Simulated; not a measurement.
## LuBi₂BrClO₄: input and output

input.yaml

```yaml
crystal:
  lattice:
    - [4.117271, 0.081921, -0.000176]
    - [0.081921, 4.220153, -0.024799]
    - [-0.000418, -0.058884, 9.572267]
  atoms:
    - { symbol: Lu, position: [0.022028, 0.002855, 0.996547] }
    - { symbol: Bi, position: [0.479841, 0.501575, 0.739587] }
    - { symbol: Bi, position: [0.49659, 0.491384, 0.271324] }
    - { symbol: O, position: [0.496418, 0.993303, 0.846989] }
    - { symbol: O, position: [0.970696, 0.502411, 0.855896] }
    - { symbol: O, position: [0.500756, 0.971935, 0.146006] }
    - { symbol: O, position: [0.013764, 0.485924, 0.148862] }
    - { symbol: Br, position: [0.012815, 0.9824, 0.505443] }
    - { symbol: Cl, position: [0.004317, 0.069706, 0.282304] }
kpoints:
  mp_grid: { grid: [5, 4, 2], shift: [0.0, 0.0, 0.5] }
magnetization:
  spin_polarized: true
scf:
  occupations: { method: fermi_dirac }
  lower_state_search: "off"
  max_iter: 200
hamiltonian:
  pseudopotentials: { kind: paw }
  xc: pbe
total_charge: 1
basis:
  ecutwfc: 420
  fft_grid_basis: typed
output:
  forces: true
  stress: true
  eigenvalues: true
  bader: true
  populations: true
  elf: true
  write_potential: true
  volumetric_format: npy
  dos:
    e_range: [-12, 8]
    de: 0.05
    projected: { site_lists: { Bi: [Bi], Br: [Br], Cl: [Cl], Lu: [Lu], O: [O] } }
checkpoint:
  read: saved_state
```

The saved state is an earlier solution for the same cell, perhaps on another mesh. The state carries no moments; the state need not be the lowest.

Output (shortened):

```
Lu: projections on atomic orbitals take those of the free atom [Kr 4d10] 4f14 5s2 5p6 5d1 6s2, of charge +0.00 (hamiltonian.pseudopotentials.projection_atoms); the dataset's partial waves leave at most 5.1e-5 of an orbital's norm unspanned inside its sphere
Pseudopotentials: kind: paw
Pseudopotential: Lu, paw, valence charge 25, recommended cutoff 420 eV (normal), Lu.paw
Pseudopotential: Bi, paw, valence charge 15, recommended cutoff 420 eV (normal), Bi.paw
Pseudopotential: O, paw, valence charge 6, recommended cutoff 420 eV (normal), O.paw
Pseudopotential: Br, paw, valence charge 7, recommended cutoff 420 eV (normal), Br.paw
Pseudopotential: Cl, paw, valence charge 7, recommended cutoff 420 eV (normal), Cl.paw
Functional definition: PBE
  exchange = pbe_x(kappa = kappa, mu = beta*pi^2/3)
  correlation = pbe_c(beta = beta)
Crystal: 9 atoms, lattice volume = 166.253 Å³
Basis set: ecut = 420 eV, 3233 PW (Γ), exchange–correlation on 60×60×128 points (8 copies of the dense FFT grid, shifted against one another)
Bands: 56, of which v1, the nominal top of the filled ones, is band 46 counted from 1 (45 counted from 0)
Symmetry: 1 space group operations
Space group: P1 (ITA 1), of the structure as read, at distance tolerance 5.5e-5 Å
k-points: 20 of 40 (time reversal used)
Initial density: read from a saved state, or passed on in memory by an earlier SCF of this step, an earlier step, the calling program or the single point that the run made first
Functional: x = pbe(κ = 0.804, μ = 0.2195), c = pbe(β = 0.0667)
SCF iter   1: F=—  Δρ=2.82e-3  dr2=1.12e-2  dr2_m=0.00e0  M=0.000 μB ∫|m|=0.000 μB
SCF iter   2: F=—  Δρ=1.98e-3  dr2=2.91e-3  dr2_m=0.00e0  M=0.000 μB ∫|m|=0.000 μB
SCF iter   3: F=—  Δρ=8.48e-4  dr2=1.49e-3  dr2_m=0.00e0  M=0.000 μB ∫|m|=0.000 μB
SCF iter   4: F=—  Δρ=2.09e-4  dr2=9.01e-5  dr2_m=0.00e0  M=0.000 μB ∫|m|=0.000 μB
SCF iter   5: F=—  Δρ=6.99e-5  dr2=3.45e-5  dr2_m=0.00e0  M=0.000 μB ∫|m|=0.000 μB
SCF iter   6: F=—  Δρ=3.15e-5  dr2=6.30e-6  dr2_m=0.00e0  M=0.000 μB ∫|m|=0.000 μB
SCF iter   7: F=—  Δρ=1.71e-5  dr2=1.82e-6  dr2_m=0.00e0  M=0.000 μB ∫|m|=0.000 μB
SCF iter   8: F=—  Δρ=7.43e-6  dr2=2.52e-7  dr2_m=0.00e0  M=0.000 μB ∫|m|=0.000 μB
SCF iter   9: F=-45667.2674 eV  Δρ=2.58e-6  dr2=3.47e-8  dr2_m=0.00e0  M=0.000 μB ∫|m|=0.000 μB
Magnetization: 0.0000 μB (46.0000 up, 46.0000 down)
Absolute magnetization: 0.0000 μB (∫|ρ↑−ρ↓|)
Spin contamination: 0.0000 ħ² per cell (⟨S²⟩ above its minimum at these occupations)
Per-site moments (μB) at R_I (Å): [(0.0, 0.9987), (0.0, 0.9519), (0.0, 0.9523), (0.0, 0.9523), (0.0, 0.9519), (0.0, 0.9775), (0.0, 0.9018), (0.0, 0.8959), (0.0, 0.8959)]
Free energy (F): -45667.2674 eV
Harris-Foulkes:  -45667.2674 eV  (|F-HF|=6.14e-8)
Internal energy: -45667.2588 eV  (E = F + TS)
E sigma→0 (E₀):  -45667.2631 eV
Entropy (-TS):   -0.0086 eV (-0.958 meV/atom)
Fermi energy:    8.8785 eV
--- Per-component energies (eV) ---
  E_band       = -287.3418
  E_kinetic    = 1992.1315
  E_local      = -15367.3513  (includes V_loc(G=0)·N_el)
  E_nonlocal   = 1991.7071
  E_hartree    = 6297.8753
  E_xc         = -1177.2923
  E_vxc        = -1135.3348  (∫ρ·V_xc dr)
  E_paw        = -32234.1858  (= ΣΔE_a)
  E_vpaw       = -364.2586  (= ΣTr[D̂ρ^β])
  E_aug_tail   = 0.0087  (compensation charges beyond the density's cutoff)
  E_ewald      = -7170.1521
  E_smearing   = -0.0086  (= −TS)
  E_deformation_potential = 15.0977  (in the stress; not in F)
--- Forces (eV/Å), atoms counted from 1 ---
  atom   1  Lu    -0.1756    -0.1572    -1.8473
  atom   2  Bi     0.2132    -0.0160     1.5194
  atom   3  Bi    -0.0452     0.8170    -2.0059
  atom   4  O     -0.4854     0.1723     0.1049
  atom   5  O      0.5036    -0.1613     0.0061
  atom   6  O      0.1111     0.0927    -1.2064
  atom   7  O     -0.1133    -0.1815    -1.1807
  atom   8  Br    -0.1453    -1.2303     2.8720
  atom   9  Cl     0.1369     0.6643     1.7379
--- Stress (GPa, compression-positive) ---
       -1.7490      -2.9447      -0.4595
       -2.9447      -4.6687      -2.0721
       -0.4595      -2.0721       8.3508
  P = ⅓ Tr σ = 0.6444 GPa (6.444 kbar)
--- Löwdin populations: 9 sites ---
  site symbol       q [e]    m [muB]
     0     Lu     23.7713     0.0000
     1     Bi     13.6288     0.0000
     2     Bi     13.6333     0.0000
     3      O      6.7249     0.0000
     4      O      6.7165     0.0000
     5      O      6.7271     0.0000
     6      O      6.6742     0.0000
     7     Br      6.9690     0.0000
     8     Cl      6.7544     0.0000
  spilling = 0.0044 (of n_electrons = 92.0000)
--- Bader charges: 9 sites ---
  site symbol  charge [e]  shift [e]    m [muB]
     0     Lu      2.2624     0.0000     0.0000
     1     Bi      1.7615     0.0016     0.0000
     2     Bi      1.8124     0.0014     0.0000
     3      O     -1.2033     0.0008     0.0000
     4      O     -1.1951     0.0008     0.0000
     5      O     -1.1354     0.0006     0.0000
     6      O     -1.0532     0.0004     0.0000
     7     Br     -0.0997     0.0013     0.0000
     8     Cl     -0.1495     0.0017     0.0000
```

Origin: a cell with a point defect, so it need not be a known compound. Caveats: the input typed no starting moments; atoms or cell far from equilibrium; charged cell with a uniform background.

Timing: the run behind this (9 atoms in its input) took 45 s of wall time on 2 threads (processor not recorded). The program was a development build.
